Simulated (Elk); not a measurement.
Band table of Lu (fcc type), speed of light × 0.9

```xyz
1
Lattice="0.0000 2.4433 2.4433 2.4433 0.0000 2.4433 2.4433 2.4433 0.0000" Properties=species:S:1:pos:R:3 pbc="T T T"
Lu    0.0000    0.0000    0.0000
```

The cell is a prototype at a set volume, not relaxed; it needn't be the stable phase.

Computed with Elk 11.2.3 (with local patches); functional PBE, scalar-relativistic. Settings: a Γ-centred 14×14×14 k mesh, Fermi–Dirac smearing of 0.082 eV, R·Kmax = 7.5, lmax = 8, sphere radii Lu 2.60 bohr, no spin polarisation. Methods: all-electron APW+lo with Dirac cores.

This run: fcc, speed of light scaled by 0.9.

The speed of light is scaled for the sake of the experiment; factors under 1 make relativity stronger than in nature.

Spin–orbit coupling is left out of the bands (the Dirac cores keep it), which matters for the heavy atoms. Elk's basis wasn't converged run by run.

Path points, in fractions of the reciprocal vectors: Γ (0.000, 0.000, 0.000), X (0.500, 0.000, 0.500), U (0.625, 0.250, 0.625), K (0.375, 0.375, 0.750), L (0.500, 0.500, 0.500), W (0.500, 0.250, 0.750). The distance column jumps between branches of the path. Levels in eV from the Fermi level; bands 5 to 17, counted from the lowest band of the run. The gap is zero.

```
# k(1/Å) point b5 b6 b7 b8 b9 b10 b11 b12 b13 b14 b15 b16 b17
0.000 Γ -6.42 -4.02 -3.96 -3.96 -3.96 -3.87 -3.87 -3.87 2.33 2.33 2.33 4.73 4.73
0.184 - -6.23 -4.02 -3.96 -3.96 -3.96 -3.87 -3.87 -3.87 2.09 2.44 2.44 4.43 4.81
0.367 - -5.68 -4.01 -3.96 -3.95 -3.95 -3.89 -3.89 -3.89 1.51 2.75 2.75 3.63 5.02
0.551 - -4.83 -3.99 -3.96 -3.94 -3.94 -3.91 -3.91 -3.91 0.82 2.65 3.28 3.28 5.36
0.735 - -3.96 -3.96 -3.93 -3.93 -3.93 -3.92 -3.92 -3.79 0.18 1.80 4.03 4.03 5.76
0.918 - -3.96 -3.95 -3.94 -3.94 -3.93 -3.92 -3.92 -2.81 -0.32 1.36 4.99 4.99 6.13
1.102 - -3.97 -3.95 -3.95 -3.94 -3.92 -3.92 -3.92 -2.22 -0.64 1.51 6.12 6.12 6.42
1.286 X -3.97 -3.95 -3.95 -3.94 -3.91 -3.91 -3.91 -2.06 -0.74 1.76 6.54 7.06 7.06
1.437 - -3.97 -3.96 -3.95 -3.94 -3.92 -3.91 -3.91 -1.94 -0.69 1.63 5.97 6.93 6.96
1.589 - -3.97 -3.97 -3.94 -3.93 -3.92 -3.90 -3.90 -1.60 -0.56 1.32 5.11 5.84 6.66
1.740 U -3.98 -3.96 -3.94 -3.94 -3.93 -3.89 -3.89 -1.11 -0.56 0.95 4.36 5.20 6.21
2.528 K -3.98 -3.96 -3.94 -3.94 -3.93 -3.89 -3.89 -1.11 -0.56 0.95 4.36 5.20 6.21
2.698 - -3.99 -3.96 -3.96 -3.94 -3.92 -3.90 -3.89 -1.02 -0.41 0.62 3.72 5.39 5.58
2.869 - -3.99 -3.97 -3.96 -3.95 -3.92 -3.91 -3.89 -1.92 0.35 0.44 3.33 4.88 6.39
3.039 - -3.99 -3.97 -3.97 -3.94 -3.92 -3.91 -3.88 -3.00 0.47 1.14 3.22 4.20 6.90
3.210 - -4.14 -3.98 -3.98 -3.93 -3.93 -3.92 -3.90 -3.88 0.71 1.88 3.35 3.57 6.03
3.380 - -5.05 -4.00 -3.97 -3.94 -3.94 -3.92 -3.90 -3.88 1.13 2.40 3.05 3.68 5.19
3.551 - -5.78 -4.01 -3.97 -3.95 -3.95 -3.90 -3.88 -3.87 1.66 2.54 2.66 4.14 4.78
3.721 - -6.26 -4.02 -3.96 -3.96 -3.96 -3.88 -3.87 -3.87 2.13 2.41 2.42 4.56 4.72
3.892 Γ -6.42 -4.02 -3.96 -3.96 -3.96 -3.87 -3.87 -3.87 2.33 2.33 2.33 4.73 4.73
4.077 - -6.23 -4.02 -3.97 -3.96 -3.96 -3.87 -3.87 -3.87 2.10 2.43 2.43 4.63 4.63
4.263 - -5.68 -4.01 -3.97 -3.95 -3.95 -3.89 -3.89 -3.87 1.56 2.61 2.61 4.48 4.48
4.448 - -4.84 -4.00 -3.97 -3.94 -3.94 -3.91 -3.91 -3.87 0.96 2.62 2.62 4.70 4.70
4.634 - -4.00 -3.96 -3.96 -3.95 -3.91 -3.91 -3.89 -3.86 0.50 2.40 2.40 5.38 5.38
4.820 - -4.01 -3.97 -3.97 -3.93 -3.90 -3.90 -3.86 -3.09 0.24 2.20 2.20 6.15 6.15
5.005 L -4.01 -3.98 -3.98 -3.92 -3.90 -3.90 -3.86 -2.78 0.19 2.12 2.12 6.52 6.52
5.157 - -4.00 -3.98 -3.97 -3.92 -3.90 -3.90 -3.87 -2.63 0.11 1.95 2.23 6.45 6.60
5.308 - -4.00 -3.98 -3.97 -3.91 -3.91 -3.90 -3.89 -2.22 -0.08 1.54 2.56 6.18 6.86
5.460 - -3.99 -3.98 -3.97 -3.92 -3.91 -3.91 -3.90 -1.59 -0.33 1.07 3.01 5.69 7.23
5.611 - -3.98 -3.97 -3.96 -3.93 -3.92 -3.91 -3.90 -0.84 -0.55 0.65 3.21 5.54 7.21
5.763 - -3.98 -3.97 -3.95 -3.94 -3.92 -3.91 -3.90 -0.70 -0.10 0.37 2.82 6.29 7.23
5.914 W -3.98 -3.97 -3.97 -3.92 -3.92 -3.92 -3.90 -0.76 0.27 0.27 2.50 7.07 7.41
6.075 - -3.97 -3.97 -3.96 -3.93 -3.92 -3.92 -3.90 -1.04 -0.15 0.76 3.03 7.07 7.41
6.236 - -3.97 -3.97 -3.95 -3.93 -3.91 -3.91 -3.90 -1.54 -0.47 1.23 4.25 7.06 7.40
6.397 - -3.97 -3.96 -3.95 -3.94 -3.91 -3.91 -3.91 -1.92 -0.68 1.61 5.71 7.05 7.20
6.557 X -3.97 -3.95 -3.95 -3.94 -3.91 -3.91 -3.91 -2.06 -0.74 1.76 6.54 7.06 7.06
```

Timing: the Elk run behind this took 26 s (wall time) on one thread of Arm Neoverse V1. The command was `OMP_NUM_THREADS=1 elk`. The host was shared with other jobs, which can slow a run.
